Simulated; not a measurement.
Level of theory: DFT PBE, scalar-relativistic, plane waves, PAW. Settings: cutoff 420 eV, Γ-centred meshes spaced at most about 0.3 Å⁻¹, and about 0.25 Å⁻¹ or finer for metals (2π included), Gaussian smearing. No spin polarisation.

Each guess is relaxed in cell and atoms at zero pressure, on a coarse mesh first where it starts far from rest and then on a converged one. The steps can't lower the symmetry of the start, but it can rise. Energies are static (0 K, no zero-point motion).

Two unrelaxed guesses for ZnCd2TeO2:

A.

```xyz
12
Lattice="0.0000 5.2229 5.2229 5.2229 0.0000 5.2229 5.2229 5.2229 0.0000" Properties=species:S:1:pos:R:3 pbc="T T T"
Zn    0.0000    0.0000    0.0000
Zn    2.6114    2.6114    2.6114
Cd    1.3057    1.3057    1.3057
Cd    3.9171    3.9171    1.3057
Cd    3.9171    1.3057    3.9171
Cd    1.3057    3.9171    3.9171
Te    7.8343    7.8343    7.8343
Te    5.2229    5.2229    5.2229
O     6.5286    6.5286    6.5286
O     3.9171    3.9171    6.5286
O     3.9171    6.5286    3.9171
O     6.5286    3.9171    3.9171
```

B.

```xyz
6
Lattice="4.2212 0.0000 0.0000 0.0000 4.2212 0.0000 0.0000 0.0000 6.7154" Properties=species:S:1:pos:R:3 pbc="T T T"
Zn    0.0000    0.0000    3.3577
Cd    2.1106    2.1106    4.7338
Cd    2.1106    2.1106    1.9816
Te    2.1106    2.1106    0.0000
O     0.0000    0.0000    4.7923
O     0.0000    0.0000    1.9232
```

Problem. Where do they end, and which end is lower?

Solution. B ends lower, by 0.96 eV/atom. A: Fd-3m at 23.7 Å³/atom → Fd-3m at 25.9 Å³/atom; B: P4/mmm at 19.9 Å³/atom → P4/mmm at 19.5 Å³/atom. Counting O or Te atoms around Cd and Zn (for each partner element, those within 1.25 times its shortest distance or 1.15 times the sum of covalent radii, where it is the nearest in units of that sum or under 1.3; a plus sign parts groups by distance over the sum of covalent radii; the shortest distance is added where it exceeds 1.18 times the sum of covalent radii), the end of A has Zn 4+6 from 4.7 Å, Cd 6 from 4.5 Å and the end of B has Zn 2, Cd 5. End of A. Conventional cell: a = 10.755 Å. Around Zn lie 4 Cd at 2.33 Å; Cd has 2 Zn at 2.33 Å; Te has 4 O at 2.33 Å; O is surrounded by 2 Te at 2.33 Å. End of B. Conventional cell: a = 3.260 Å, c = 11.004 Å. Around Zn lie 2 O at 1.90 Å; Cd is surrounded by 4 O at 2.40 Å and 1 Te at 2.94 Å; around Te lie 2 Cd at 2.94 Å and 4 Te at 3.26 Å; O is surrounded by 1 Zn at 1.90 Å and 4 Cd at 2.40 Å.

Ends held by symmetry can be saddle points. Spin–orbit coupling, which can matter for Te, is left out.
